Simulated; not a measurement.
**BaO in the rocksalt structure**

**What was measured.** From a printed reference work, textbook, for a bulk crystal of BaO: lattice constant a 5.539 Å.

Computed with an electronic-structure code (plane waves, PAW, 500 eV cutoff): r²SCAN, scalar-relativistic, no spin polarisation, Γ-centred 8×8×8 mesh, 0.05 eV Gaussian smearing. The datasets are the program's generated set soft_2.

```yaml
crystal:
  lattice:
    - [0.00000, 2.77199, 2.77199]
    - [2.77199, 0.00000, 2.77199]
    - [2.77199, 2.77199, 0.00000]
  atoms:
    - { symbol: Ba, position: [0.50000, 0.50000, 0.50000] }
    - { symbol: O, position: [0.00000, 0.00000, 0.00000] }
```

The compound is reported in the structure type of the start.

The cell above was scaled in volume, its shape and atoms being fixed by the lattice's symmetry. Energies are counted from the cell above.

The cell is relaxed to zero pressure at this level.

```json
{"V (Å³/atom)": "20.45", "ΔE (meV/atom)": "8.7", "P (GPa)": "3.4", "gap on the mesh (eV)": "2.23"}
{"V (Å³/atom)": "20.87", "ΔE (meV/atom)": "2.1", "P (GPa)": "1.6", "gap on the mesh (eV)": "2.31"}
{"V (Å³/atom)": "21.30", "ΔE (meV/atom)": "0.0", "P (GPa)": "0.0", "gap on the mesh (eV)": "2.38"}
{"V (Å³/atom)": "21.73", "ΔE (meV/atom)": "1.9", "P (GPa)": "-1.4", "gap on the mesh (eV)": "2.44"}
{"V (Å³/atom)": "22.15", "ΔE (meV/atom)": "7.5", "P (GPa)": "-2.7", "gap on the mesh (eV)": "2.50"}
{"V (Å³/atom)": "22.79", "ΔE (meV/atom)": "21.8", "P (GPa)": "-4.4", "gap on the mesh (eV)": "2.57"}
```

Question: What do the points give for the equilibrium volume, the bulk modulus and its pressure derivative (third-order Birch–Murnaghan)?

Answer: V0 = 21.30 Å³/atom, B0 = 76 GPa, B0′ = 4.6.

B0·V0 = 75.8 GPa × 21.30 Å³ = 10.08 eV/atom sets the scale: near the minimum ΔE ≈ ½ B0 V0 x², with x = V/V0 − 1, and a pressure of 0.8 GPa squeezes the volume by about 1 %. At the ends of the curve: x = −4.0 % predicts 8.1 meV/atom and the run gives 8.7; x = +7.0 % predicts 24.7 meV/atom and the run gives 21.8. The lopsidedness is anharmonic: atoms resist being pushed together more than being pulled apart.

**Against experiment.** Against the measured lattice constant a of BaO, 5.539 Å (a printed reference work, textbook), the calculated 5.544 Å is off by +0.1 %. The calculation is for a static lattice, without zero-point motion or thermal expansion.

Semilocal functionals underestimate band gaps, commonly by a third or more. Spin–orbit coupling, which matters for such heavy elements, is left out.

Time and hardware: 6 of the runs behind this (r2SCAN single point; inputs of 2 atoms) took 1.1 to 4.7 s of wall time each (median 1.2 s), on 4 threads of Arm Neoverse V1. Launch command: `dft run input.yaml --threads 4 --pin off --max-ram 7168MiB --backend cpu --events-out ev --progress --plain --runs-dir out`. The hosts were shared, so the times are rough. The program was a development build.
